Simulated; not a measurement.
YN built on the h-MgO prototype: a single-point calculation in a PAW code (HSE06). The cell was relaxed with r2SCAN and then strained (isotropic -1.76 % on every length), with the atoms relaxed again with r2SCAN; k points keep the names of the unstrained zone.

Input (YAML):
```yaml
crystal:
  lattice:
    - [3.9481389292, 0.0, 0.0]
    - [-1.9740694646, 3.4191886103, 0.0]
    - [0.0, 0.0, 4.8179595083]
  atoms:
    - { symbol: "Y", position: [0.3333333333, 0.6666666667, 0.25] }
    - { symbol: "Y", position: [0.6666666667, 0.3333333333, 0.75] }
    - { symbol: "N", position: [0.6666666667, 0.3333333333, 0.25] }
    - { symbol: "N", position: [0.3333333333, 0.6666666667, 0.75] }
kpoints:
  mp_grid: { grid: [6, 6, 4] }
  band_path:
    path:
      - [0.0, 0.0, 0.0]
      - [0.5, 0.0, 0.0]
      - [0.3333333333, 0.3333333333, 0.0]
      - [0.0, 0.0, 0.5]
      - [0.5, 0.0, 0.5]
      - [0.3333333333, 0.3333333333, 0.5]
    npoints: 1
hamiltonian:
  xc: hse06
scf:
  occupations: { method: fixed }
  n_extra_bands: 5
output:
  forces: true
  stress: true
  eigenvalues: true
```

Command: `dft run input.yaml --threads 4 --pin off --max-ram 3686MiB --backend cpu --events-out ev --progress --plain --runs-dir out`.

Output, abridged:
```
scf.n_extra_bands = 5 over 16 filled bands (N_el = 32.0): the run solves 21 bands
Functional definition: HSE06
Crystal: 4 atoms, lattice volume = 65.040 Å³
Basis set: ecut = 420 eV, 1289 PW (Γ)
Symmetry: 24 space group operations
Space group: P63/mmc (ITA 194)
k-points: 21 of 144
[warm-up without exact exchange]
SCF iter   1: HF=-8471.699120 eV  Δρ=2.25e-3  dr2=2.57e-3
SCF iter   2: HF=-8471.700280 eV  Δρ=1.62e-3  dr2=1.56e-3
SCF iter   3: HF=-8471.700031 eV  Δρ=6.63e-4  dr2=1.43e-4
SCF iter   4: HF=-8471.700137 eV  Δρ=1.36e-4  dr2=4.20e-6
SCF 1 stopped early in 4 iterations: F = -8471.700145 eV  dr2 = 4.20e-6
[exact exchange on]
Exchange kernel: α = 0.2500, screened, ω = 0.2079 Å⁻¹, Wigner–Seitz truncation, v(0) = 1045.9589 eV·Å³, q-mesh 6×6×4
SCF iter   1: HF=-8476.659431 eV  Δρ=7.70e-3  dr2=6.12e-2
preconditioner: auto → none  [insulator: Δε(μ)=1.724 eV  ℏωp=24.4 eV]
SCF iter   2: HF=-8476.645391 eV  Δρ=6.63e-3  dr2=2.43e-2
SCF iter   3: HF=-8476.640515 eV  Δρ=1.95e-3  dr2=3.74e-3
SCF iter   4: HF=-8476.655209 eV  Δρ=1.48e-3  dr2=2.18e-3
SCF iter   5: HF=-8476.654607 eV  Δρ=3.26e-4  dr2=9.49e-5
SCF iter   6: HF=-8476.654824 eV  Δρ=1.40e-4  dr2=1.34e-5
SCF 2 stopped early in 6 iterations: F = -8476.654818 eV  dr2 = 1.34e-5
hybrid outer 1: dexx = +1.747e-2 eV, tail = 4.39e-5 eV
SCF iter   1: HF=-8476.654837 eV  Δρ=6.58e-5  dr2=1.11e-6
SCF iter   2: HF=-8476.654837 eV  Δρ=2.49e-5  dr2=2.78e-7
SCF iter   3: HF=-8476.654838 eV  Δρ=2.04e-5  dr2=3.04e-7
SCF iter   4: HF=-8476.654838 eV  Δρ=8.52e-7  dr2=4.33e-10
SCF 3 converged in 4 iterations: F = -8476.654838 eV  dr2 = 4.33e-10
hybrid outer 2: dexx = +9.484e-7 eV, tail = 1.05e-8 eV, Δε = 2.10e-3 eV
Free energy (F): -8476.654838 eV
Fermi energy:    9.767366 eV
--- Per-component energies (eV) ---
  E_band       = -202.762616
  E_kinetic    = 879.374251
  E_local      = -1508.842771
  E_nonlocal   = 188.420930
  E_hartree    = 497.333934
  E_xc         = -378.423182
  E_vxc        = -443.819144
  E_exx        = -81.841958
  E_paw        = -5921.494651
  E_vpaw       = -148.879613
  E_ewald      = -2150.376097
  E_core_change = -0.805483
--- Stress (GPa, compression-positive) ---
        6.687316       0.000000       0.000000
        0.000000       6.687316       0.000000
        0.000000       0.000000       7.138140
  P = ⅓ Tr σ = 6.8376 GPa (68.376 kbar)
--- Band table (eV; the first three rows and the last of 21) ---
  k-point 0: bands = […, 7.2310, 7.2310, 7.5019, 7.5019, 8.3865, 9.7674, 12.7516, 14.1144, 14.1144, 16.3984, …]
  k-point 1: bands = […, 7.1183, 7.1183, 7.3252, 7.3252, 7.6023, 8.2101, 13.2296, 15.0291, 15.0291, 16.1853, …]
  k-point 2: bands = […, 6.9550, 6.9550, 7.0875, 7.0875, 7.0875, 7.0875, 14.3927, 14.3927, 17.0035, 17.0035, …]
  k-point 20: bands = […, 6.2612, 6.2612, 7.8854, 7.8854, 8.2988, 8.2988, 13.1995, 13.1995, 16.2136, 16.2136, …]
```

The rows of the band table are 0: (0, 0, 0) = Γ, 1: (0, 0, 1/4), 2: (0, 0, -1/2) = A, 20: (1/3, 1/3, -1/2) = H.

The file bands.tsv (bands near the Fermi energy, numbered from 0, rounded):
```tsv
# k_distance	band_11	band_12	band_13	band_14	band_15	band_16	band_17	band_18	band_19
# fermi_ev = 9.767366
# [0, 0, 0] at k_distance = 0.000000
# [0.5, 0, 0] at k_distance = 0.918812
# [0.3333333333, 0.3333333333, 0] at k_distance = 1.449289
# [0, 0, 0.5] at k_distance = 2.694601
# [0.5, 0, 0.5] at k_distance = 3.613413
# [0.3333333333, 0.3333333333, 0.5] at k_distance = 4.143890
# levels_relative_to = fermi_ev
0.000	-2.536	-2.265	-2.265	-1.381	0.000	2.984	4.347	4.347	6.631
0.919	-1.817	-1.346	-1.325	-1.112	-0.673	3.155	3.789	4.003	6.842
1.449	-1.978	-1.614	-1.302	-1.302	-0.238	1.630	2.591	6.013	7.058
2.695	-2.812	-2.680	-2.680	-2.680	-2.680	4.625	4.625	7.236	7.236
3.613	-3.622	-2.148	-2.148	-1.264	-1.264	4.508	4.508	6.370	6.370
4.144	-3.506	-1.882	-1.882	-1.469	-1.469	3.432	3.432	6.446	6.446
```
In order the rows are Γ, M, K, A, L, H.

The HSE06 gap is indirect, 1.63 eV (Γ to K), below the direct gap of 1.87 eV at K. The mean pressure is +6.8 GPa (compression positive), so HSE06 would enlarge the cell's volume. The stress of a hybrid is loosely converged here.

(Calculated; spin-unpolarised; the phase may be known or hypothetical.)

The meshes of the hybrids are coarse, so their gaps aren't converged to the digits shown.

Timing: the HSE06 single point behind this (4 atoms in its input) took 1.8 min of wall time on 4 threads (processor not recorded). The program was a development build.
